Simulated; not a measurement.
**Structure search for Ga2P**

All numbers below come from DFT PBE, scalar-relativistic, plane waves, PAW. Settings: cutoff 420 eV, Γ-centred meshes spaced at most about 0.3 Å⁻¹, and about 0.25 Å⁻¹ or finer for metals (2π included), Gaussian smearing. No spin polarisation.

Energies over the elements count from the elements' standard structures at the same level, with no fitted energy shifts. The references include black phosphorus.

All energies are static (0 K, no zero-point motion). The comparison covers the computed candidates alone. The k mesh leaves some 4 meV/atom of noise in the energy of each metallic cell. In P-4m2, Fm-3m, F-43m, Fmmm, P6/mmm an odd number of electrons in the primitive cell allows no gap without spin; a larger cell or a magnetic state could open one. The reference form of P is held partly by dispersion forces, which this level lacks.

Invented guesses were relaxed alike, and ends that match in structure were merged. ΔE counts from the first row. Coordination counts P atoms around Ga (those within 1.25 times the shortest such distance or 1.15 times the sum of covalent radii; the shortest distance is added where it is long for a bond; a slash parts the counts of unlike sites). The ends were matched against large subsets of the Crystallography Open Database and the Materials Project, so a missing match doesn't prove that a structure is unreported.

| # | reached from | type and space group | atoms | Å³/atom | coordination | ΔE (meV/atom) | gap on mesh (eV) | in databases |
| --- | --- | --- | --- | --- | --- | --- | --- | --- |
| 1 | Ta2H type (P-4m2) | P-4m2 (No. 115) | 3 | 20.1 | Ga 2 | 0 | 0.00 | no match |
| 2 | Mn2Sb type (P4/nmm) | P4/nmm (No. 129) | 6 | 18.1 | Ga 4 from 3.1 Å/5 | 6 | 0.00 | no match |
| 3 | Mn2Ge type (P6_3/mmc) | Ni2In, P6_3/mmc (No. 194) | 6 | 17.6 | Ga 5 from 2.7 Å/6 from 3.0 Å | 73 | 0.00 | no match |
| 4 | Na2Se type (Fm-3m) | anti-fluorite, Fm-3m (No. 225) | 3 | 20.8 | Ga 4 from 2.7 Å | 104 | 0.00 | no match |
| 5 | random cell | F-43m (No. 216) | 3 | 20.4 | Ga 4 from 2.7 Å/6 from 3.1 Å | 193 | 0.00 | no match |
| 6 | VS2 type (P6_3/mmc) | P6_3/mmc (No. 194) | 6 | 18.1 | Ga 3 from 2.9 Å | 210 | 0.00 | no match |
| 7 | 4-, 6-connected net, elements by coordination | Fmmm (No. 69) | 3 | 21.7 | Ga 2 | 252 | 0.00 | no match |
| 8 | EuGa2 type (P6/mmm) | P6/mmm (No. 191) | 3 | 18.0 | Ga 6 from 3.1 Å | 255 | 0.00 | no match |

The lowest: Space group P-4m2 (No. 115), tetragonal, a = 3.706 Å, c = 4.388 Å. Around Ga lie 2 P at 2.41 Å; P is surrounded by 4 Ga at 2.41 Å. Its energy over the elements is +0.04 eV/atom. A positive value: parting into the elements would lower its energy. An observed structure of this formula, if there is one, may be missing.

Space group P-4m2 (No. 115). a = 3.706 Å, b = 3.706 Å, c = 4.388 Å, α = 90.00°, β = 90.00°, γ = 90.00°
| atom | site | symmetry | x | y | z |
| --- | --- | --- | --- | --- | --- |
| Ga | 2g | 2mm. | 0.5000 | 0.0000 | 0.6490 |
| P | 1a | -4m2 | 0.0000 | 0.0000 | 0.0000 |

The second: Space group P4/nmm (No. 129), tetragonal, a = 3.715 Å, c = 7.868 Å. Ga on a site of symmetry -4m2 is surrounded by 4 Ga at 2.63 Å and 4 P at 3.11 Å; around Ga on a site of symmetry 4mm lie 5 P at 2.52–2.65 Å; P is surrounded by 5 Ga at 2.52–2.65 Å and 4 Ga at 3.11 Å. Counting P atoms around Ga, the first has Ga 2 and the second has Ga 4 from 3.1 Å/5. Cells relaxed within their symmetry can be saddle points. Some types were kept out of the candidates beforehand, so the set may lack a known form.
